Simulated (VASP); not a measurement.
# HfO2 (Fm-3m) in VASP: settings compared, part 2 of 2

VASP 6.6.1. Earlier steps stand in the parts before.

## Step 4: Band structure, PBE0

Input file POSCAR:

```
HfO2                                    
1.0
    0.0000000000      2.5356599433      2.5356599433
    2.5356599433     -0.0000000000      2.5356599433
    2.5356599433      2.5356599433      0.0000000000
  Hf              O             
     1     2
Direct
     0.0000000000000000    0.0000000000000000    0.0000000000000000
     0.2500000000000000    0.2500000000000000    0.2500000000000000
     0.7500000000000000    0.7500000000000000    0.7500000000000000
```

Input file INCAR.step1:

```
  ALGO = Normal
  EDIFF = 1E-5
  ENCUT = 520
  GGA = PE
  ISIF = 2
  ISMEAR = 0
  KPAR = 4
  LASPH = True
  LCHARG = False
  LMAXMIX = 4
  LREAL = False
  LWAVE = True
  NELM = 80
  PREC = Accurate
  SIGMA = 0.02
```

Input file INCAR.step2:

```
  AEXX = 0.25
  ALGO = Normal
  EDIFF = 1E-7
  ENCUT = 520
  GGA = PE
  HFRCUT = -1
  ISIF = 2
  ISMEAR = 0
  ISTART = 1
  KPAR = 4
  LASPH = True
  LCHARG = False
  LHFCALC = True
  LMAXMIX = 4
  LREAL = False
  LWAVE = False
  NELM = 80
  PREC = Accurate
  PRECFOCK = Fast
  SIGMA = 0.02
```

Input file KPOINTS:

```
k-points
0
Gamma
  6 6 6
```

Input file KPOINTS_OPT:

```
path GXWKGLUWLK,UX
12
line-mode
reciprocal
 0.0000000000  0.0000000000  0.0000000000  G
 0.5000000000  0.0000000000  0.5000000000  X

 0.5000000000  0.0000000000  0.5000000000  X
 0.5000000000  0.2500000000  0.7500000000  W

 0.5000000000  0.2500000000  0.7500000000  W
 0.3750000000  0.3750000000  0.7500000000  K

 0.3750000000  0.3750000000  0.7500000000  K
 0.0000000000  0.0000000000  0.0000000000  G

 0.0000000000  0.0000000000  0.0000000000  G
 0.5000000000  0.5000000000  0.5000000000  L

 0.5000000000  0.5000000000  0.5000000000  L
 0.6250000000  0.2500000000  0.6250000000  U

 0.6250000000  0.2500000000  0.6250000000  U
 0.5000000000  0.2500000000  0.7500000000  W

 0.5000000000  0.2500000000  0.7500000000  W
 0.5000000000  0.5000000000  0.5000000000  L

 0.5000000000  0.5000000000  0.5000000000  L
 0.3750000000  0.3750000000  0.7500000000  K

 0.6250000000  0.2500000000  0.6250000000  U
 0.5000000000  0.0000000000  0.5000000000  X
```

The run is started by

```
$ cat potpaw_PBE.64/Hf_pv/POTCAR potpaw_PBE.64/O/POTCAR > POTCAR
$ cp INCAR.step1 INCAR
$ mpirun -np 4 vasp_std > vasp.out
$ cp INCAR.step2 INCAR
$ mpirun -np 4 vasp_std > vasp.out
```

Wall time 16 min (4 MPI ranks of Intel Xeon 6975P-C (Granite Rapids), shared host); peak memory 0.22 GiB.

Results (log left out):

* Free energy: -38.3799 eV
* Pressure: -7.1 GPa
* Band gap on the k mesh: 6.09 eV, direct
* Band gap along the path: 6.09 eV, direct

Levels at the corners of the path, in eV from the valence-band top:
| point | band 9 | band 10 | band 11 | band 12 | band 13 | band 14 |
| --- | --- | --- | --- | --- | --- | --- |
| Γ | -0.67 | -0.67 | -0.67 | 6.21 | 6.21 | 8.12 |
| X | -1.67 | -1.67 | 0.00 | 6.09 | 8.02 | 9.04 |
| X | -1.67 | -1.67 | 0.00 | 6.09 | 8.02 | 9.04 |
| W | -2.81 | -1.51 | -0.23 | 7.19 | 7.63 | 9.50 |
| W | -2.81 | -1.51 | -0.23 | 7.19 | 7.63 | 9.50 |
| K | -2.44 | -1.45 | -0.37 | 6.65 | 7.92 | 9.35 |
| K | -2.44 | -1.45 | -0.37 | 6.65 | 7.92 | 9.35 |
| Γ | -0.67 | -0.67 | -0.67 | 6.21 | 6.21 | 8.12 |
| Γ | -0.67 | -0.67 | -0.67 | 6.21 | 6.21 | 8.12 |
| L | -2.97 | -2.03 | -2.03 | 7.00 | 7.00 | 9.43 |
| L | -2.97 | -2.03 | -2.03 | 7.00 | 7.00 | 9.43 |
| U | -2.44 | -1.45 | -0.37 | 6.65 | 7.92 | 9.35 |
| U | -2.44 | -1.45 | -0.37 | 6.65 | 7.92 | 9.35 |
| W | -2.81 | -1.51 | -0.23 | 7.19 | 7.63 | 9.50 |
| W | -2.81 | -1.51 | -0.23 | 7.19 | 7.63 | 9.50 |
| L | -2.97 | -2.03 | -2.03 | 7.00 | 7.00 | 9.43 |
| L | -2.97 | -2.03 | -2.03 | 7.00 | 7.00 | 9.43 |
| K | -2.44 | -1.45 | -0.37 | 6.65 | 7.92 | 9.35 |
| U | -2.44 | -1.45 | -0.37 | 6.65 | 7.92 | 9.34 |
| X | -1.67 | -1.67 | 0.00 | 6.09 | 8.02 | 9.04 |

Caveat: the PAW data sets were made with another functional, which shifts forces and pressure a little; spin-orbit coupling is left out, which moves the levels of the heavy elements.

## Step 5: G0W0 quasiparticle levels, PBE

POSCAR is that of step 4.

Input file INCAR.step1:

```
ALGO = Normal
EDIFF = 1E-8
ENCUT = 400
GGA = PE
ISMEAR = 0
KPAR = 4
LASPH = T
LCHARG = F
LREAL = F
LWAVE = T
NELM = 80
PREC = Accurate
SIGMA = 0.01
```

Input file INCAR.step2:

```
ALGO = Exact
EDIFF = 1E-8
ENCUT = 400
GGA = PE
ISMEAR = 0
ISTART = 1
KPAR = 4
LASPH = T
LCHARG = F
LOPTICS = T
LREAL = F
LWAVE = T
NBANDS = 144
NELM = 1
PREC = Accurate
SIGMA = 0.01
```

Input file INCAR.step3:

```
ALGO = EVGW0
EDIFF = 1E-8
ENCUT = 400
ENCUTGW = 150
GGA = PE
ISMEAR = 0
ISTART = 1
KPAR = 4
LASPH = T
LCHARG = F
LREAL = F
LWAVE = F
NBANDS = 144
NBANDSGW = 20
NELMGW = 1
NOMEGA = 60
PREC = Accurate
PRECFOCK = Fast
SIGMA = 0.01
```

KPOINTS is that of step 4.

Potentials or basis: VASP PAW PBE potentials, release 64 (Hf_sv_GW, O_GW).

The run is started by

```
$ cat potpaw_PBE.64/Hf_sv_GW/POTCAR potpaw_PBE.64/O_GW/POTCAR > POTCAR
$ cp INCAR.step1 INCAR
$ mpirun -np 4 vasp_std > vasp.out
$ cp INCAR.step2 INCAR
$ mpirun -np 4 vasp_std > vasp.out
$ cp INCAR.step3 INCAR
$ mpirun -np 4 vasp_std > vasp.out
```

OUTCAR:

```text
EDIFF = 1E-8
   ENCUT = 400
   ENCUTGW = 150
   GGA = PE
   ISMEAR = 0
   ISTART = 1
   LASPH = T
   LREAL = F
   NELMGW = 1
   PREC = Accurate
   PRECFOCK = Fast

 ion  position               nearest neighbor table
   1  0.000  0.000  0.000-   3 2.20   3 2.20   3 2.20   2 2.20   3 2.20   2 2.20   2 2.20   2 2.20

   2  0.250  0.250  0.250-   1 2.20   1 2.20   1 2.20   1 2.20
   3  0.750  0.750  0.750-   1 2.20   1 2.20   1 2.20   1 2.20

  LATTYP: Found a face centered cubic cell.
 ALAT       =     5.0713198866

  Lattice vectors:

 A1 = (   0.0000000000,   2.5356599433,   2.5356599433)
 A2 = (   2.5356599433,   0.0000000000,   2.5356599433)
 A3 = (   2.5356599433,   2.5356599433,   0.0000000000)

Analysis of symmetry for initial positions (statically):
=====================================================================
 Subroutine PRICEL returns:
 Original cell was already a primitive cell.

 Routine SETGRP: Setting up the symmetry group for a
 face centered cubic supercell.

 Subroutine GETGRP returns: Found 48 space group operations
 (whereof 48 operations were pure point group operations)
 out of a pool of 48 trial point group operations.

The static configuration has the point symmetry O_h .

Analysis of symmetry for dynamics (positions and initial velocities):
=====================================================================
 Subroutine PRICEL returns:
 Original cell was already a primitive cell.

 Routine SETGRP: Setting up the symmetry group for a
 face centered cubic supercell.

 Subroutine GETGRP returns: Found 48 space group operations
 (whereof 48 operations were pure point group operations)
 out of a pool of 48 trial point group operations.

The dynamic configuration has the point symmetry O_h .

 Subroutine INISYM returns: Found 48 space group operations
 (whereof 48 operations are pure point group operations),
 and found     1 'primitive' translations

----------------------------------------------------------------------------------------

                                     Primitive cell

  volume of cell :      32.6064

  direct lattice vectors                    reciprocal lattice vectors
     0.000000000  2.535659943  2.535659943    -0.197187324  0.197187324  0.197187324
     2.535659943  0.000000000  2.535659943     0.197187324 -0.197187324  0.197187324
     2.535659943  2.535659943  0.000000000     0.197187324  0.197187324 -0.197187324

  length of vectors
     3.585964681  3.585964681  3.585964681     0.341538465  0.341538465  0.341538465

  position of ions in fractional coordinates (direct lattice)
     0.000000000  0.000000000  0.000000000
     0.250000000  0.250000000  0.250000000
     0.750000000  0.750000000  0.750000000

  ion indices of the primitive-cell ions
   primitive index   ion index
                 1           1
                 2           2
                 3           3

----------------------------------------------------------------------------------------

 KPOINTS: k-points

Automatic generation of k-mesh.
 Grid dimensions read from file:
 generate k-points for:    6    6    6

 Generating k-lattice:

  Cartesian coordinates                     Fractional coordinates (reciprocal lattice)
    -0.032864554  0.032864554  0.032864554     0.166666667  0.000000000  0.000000000
     0.032864554 -0.032864554  0.032864554     0.000000000  0.166666667  0.000000000
     0.032864554  0.032864554 -0.032864554     0.000000000  0.000000000  0.166666667

  Length of vectors
     0.056923077  0.056923077  0.056923077

  Shift w.r.t. Gamma in fractional coordinates (k-lattice)
     0.000000000  0.000000000  0.000000000

 Subroutine IBZKPT returns following result:
 ===========================================

 Found     16 irreducible k-points:

 Following reciprocal coordinates:
            Coordinates               Weight
  0.000000  0.000000  0.000000      1.000000
  0.166667  0.000000  0.000000      8.000000
  0.333333  0.000000  0.000000      8.000000
  0.500000  0.000000  0.000000      4.000000
  0.166667  0.166667  0.000000      6.000000
  0.333333  0.166667  0.000000     24.000000
[... 8 lines left out ...]
 -0.333333  0.333333  0.166667     24.000000
 -0.333333  0.500000  0.166667     12.000000
   k-points           NKPTS =     16   k-points in BZ     NKDIM =    216   number of bands    NBANDS=    144
   number of dos      NEDOS =    301   number of ions     NIONS =      3
   total plane-waves  NPLWV =  13824
   dimension x,y,z NGX =    24 NGY =   24 NGZ =   24
   dimension x,y,z NGXF=    48 NGYF=   48 NGZF=   48
   ions per type =               1   2
   NGX,Y,Z   is equivalent  to a cutoff of  11.13, 11.13, 11.13 a.u.
   NGXF,Y,Z  is equivalent  to a cutoff of  22.25, 22.25, 22.25 a.u.
 SYSTEM =  unknown system
   PREC   = accura    normal or accurate (medium, high low for compatibility)
   ISTART =      1    job   : 0-new  1-cont  2-samecut
   ICHARG =      0    charge: 1-file 2-atom 10-const
   ISPIN  =      1    spin polarized calculation?
   LNONCOLLINEAR =      F non collinear calculations
   LSORBIT =      F    spin-orbit coupling
   LASPH  =      T    aspherical Exc in radial PAW
   ENCUT  =  400.0 eV  29.40 Ry    5.42 a.u.   5.85  5.85  5.85*2*pi/ulx,y,z
   NELM   =     60;   NELMIN=  2; NELMDL=  0     # of ELM steps
   EDIFF  = 0.1E-07   stopping-criterion for ELM
   LREAL  =      F    real-space projection
   EDIFFG = 0.1E-06   stopping-criterion for IOM
   NSW    =      0    number of steps for IOM
   IBRION =     -1    ionic relax: 0-MD 1-quasi-New 2-CG
   NFREE  =      0    steps in history (QN), initial steepest desc. (CG)
   ISIF   =      0    stress and relaxation
   ISYM   =      3    0-nonsym 1-usesym 2-fastsym
   POTIM  = 0.5000    time-step for ionic-motion
   TEBEG  =    0.0;   TEEND  =   0.0 temperature during run
   PSTRESS=    0.0 pullay stress
   NELECT =      24.0000    total number of electrons
   NUPDOWN=      -1.0000    fix difference up-down
   EMIN   =  10.00;   EMAX   =-10.00  energy-range for DOS
   EFERMI =   0.00;   METHOD = LEGACY
   ISMEAR =     0;   SIGMA  =   0.01  broadening in eV -4-tet -1-fermi 0-gaus
   EFERMI_NEDOS =   21; number of points for ismear=-14 and -15
   IALGO  =     38    algorithm
   IMIX   =      4    mixing-type and parameters
     AMIX     =   0.40;   BMIX     =  1.00
     AMIX_MAG =   1.60;   BMIX_MAG =  1.00
  volume/ion in A,a.u.               =      10.87        73.35
  Fermi-wavevector in a.u.,A,eV,Ry     =   1.478124  2.793250 29.726701  2.184851
  Thomas-Fermi vector in A             =   2.592444
   LORBIT       =      0    0 simple, 1 ext, 2 COOP (PROOUT), +10 PAW based schemes
   GGA     = PE    functional components
   LHFCALC =     T    Hartree Fock is set to
   PRECFOCK=fast      Normal, Fast or Accurate (Low or Medium for compatibility)
   ENCUT4O =  -1.0   cutoff for four orbital integrals eV
   NKREDX  =     1    reduce k-point grid by
   NKREDY  =     1    reduce k-point grid by
   NKREDZ  =     1    reduce k-point grid by
   AEXX    =    1.0000 exact exchange contribution
   HFSCREEN=    0.0000 screening length (either q_TF or 0.3 A-1)
   HFSCREENC=   0.0000 screening length for correlation (either q_TF or 0.3 A-1)
   ENCUTFOCK=  -1.0 apply spherical cutoff to Coloumb kernel
   IVDW    =     0    specifies the selected vdW correction
   LEPSILON=     F    determine dielectric tensor
   LRPA    =     F    only Hartree local field effects (RPA)
   LRPAFORCE           =     F    calculate RPA forces
   ENCUTGW             = 150.0    cutoff for response function in eV
   ENCUTGWSOFT         = 120.0    soft cutoff for Coulomb kernel in GW response function in eV
   ENCUTLF             =  -1.0    cutoff for local field effects
   NELMGW              =     1    number of iterations in solving QP/BSE equation
   NELMHF              =     1    number of iterations in the inner HF iteration
   NKREDLFX            =     1    NKREDLFY  =   1   NKREDLFZ  =   1
 non-spin polarized calculation
 Gauss-broadening in eV      SIGMA  =   0.01
  energy-cutoff  :      400.00
  volume of cell :       32.61
 maximum number of plane-waves:       609
  NGX = 14; NGY = 14; NGZ = 14
   NGX = 11   NGY = 11   NGZ = 11
 maximum number of plane-waves:       144

 QP shifts <psi_nk| G(iteration)W_0 |psi_nk>: iteration 1
 for sc-GW calculations column KS-energies equals QP-energies in previous step
 and V_xc(KS)=  KS-energies - (<T + V_ion + V_H > + <T+V_H+V_ion>^1  + <V_x>^1)

 k-point   1 :       0.0000    0.0000    0.0000
  band No.  KS-energies  QP-energies   sigma(KS)   V_xc(KS)     V^pw_x(r,r')   Z            occupation Imag(sigma)

      1     -54.1963     -55.1000     -22.1462     -20.6261     -35.0696       0.5945       2.0000       1.7613
      2     -22.6793     -24.8028     -22.0970     -19.3358     -28.0361       0.7691       2.0000       0.5693
      3     -22.6793     -24.8028     -22.0970     -19.3358     -28.0361       0.7691       2.0000       0.5693
      4     -22.6793     -24.8028     -22.0970     -19.3358     -28.0361       0.7691       2.0000       0.5693
      5     -11.7854     -13.4842     -21.0033     -18.5328     -30.3629       0.6876       2.0000       1.3759
      6      -8.7205     -10.5344     -23.2055     -20.7196     -32.0669       0.7297       2.0000       1.1936
[... 12 lines left out ...]
     19      21.1021      21.6566      -9.5284     -10.1964      -4.2756       0.8300       0.0000      -0.4071
     20      21.1021      21.6566      -9.5284     -10.1964      -4.2756       0.8300       0.0000      -0.4071
[... 340 lines left out ...]
      1     -54.1773     -55.1259     -22.1813     -20.6368     -35.0684       0.6142       2.0000       1.7744
      2     -23.0588     -25.1257     -21.8261     -19.0872     -28.1786       0.7546       2.0000       0.7797
      3     -22.8904     -25.0003     -21.9680     -19.1872     -28.1113       0.7587       2.0000       0.6924
      4     -22.8050     -24.9336     -22.0400     -19.2380     -28.0709       0.7597       2.0000       0.6461
      5      -9.9444     -11.7148     -22.3691     -19.8850     -31.2985       0.7127       2.0000       1.2333
      6      -9.7267     -11.5269     -22.5828     -20.0924     -31.2651       0.7229       2.0000       1.1773
[... 12 lines left out ...]
     19      21.1856      21.7330     -13.5416     -14.2219      -7.7351       0.8048       0.0000      -0.5831
     20      21.6831      22.6148     -11.9272     -13.0776      -6.3224       0.8099       0.0000      -0.5078
```

Run time: 2.1 min. Hardware: 4 MPI ranks of Intel Xeon 6975P-C (Granite Rapids), shared host; peak memory 0.62 GiB.

The run converged, but a check on its numbers failed (symmetry, net force, bounds or a known fault of this set-up), so they aren't taken as properties of the crystal.

Caveat: the cutoff lies under the usual one of these potentials, so the numbers hold a large basis-set error; bands, screening cutoff and mesh are small and nothing is extrapolated, so the quasiparticle values aren't converged; spin-orbit coupling is left out, which moves the levels of the heavy elements.

## Step 6: Overview

```csv
level,k mesh,grid for exact exchange (PRECFOCK),screening parameter,exchange at q = 0,gap on the mesh (eV),pressure (GPa)
HSE06,8 × 8 × 8,Fast,0.2 1/A,-,5.36,-7.2
r2SCAN,10 × 10 × 10,-,-,-,4.29,-5.9
PBE0,6 × 6 × 6,Fast,-,truncated,6.09,-7.1
```

Alike in all rows: task band structure; potentials or basis VASP PAW PBE potentials, release 64 (Hf_pv, O); no spin polarisation; cell as given; cutoff (eV) 520; smearing gaussian 0.02 eV.

On the cell as given the gap runs from 4.29 eV (r2SCAN) to 6.09 eV (PBE0); the meshes differ, which moves gaps too. The pressure there spans -7.2 GPa (HSE06) to -5.9 GPa (r2SCAN); a positive pressure means that this level wants a larger cell, a negative one a smaller.

Caveats: the PAW data sets were made with another functional, which shifts forces and pressure a little; spin-orbit coupling is left out, which moves the levels of the heavy elements.

Total energies depend on the potentials used, so only differences within one code and one set of settings carry meaning.
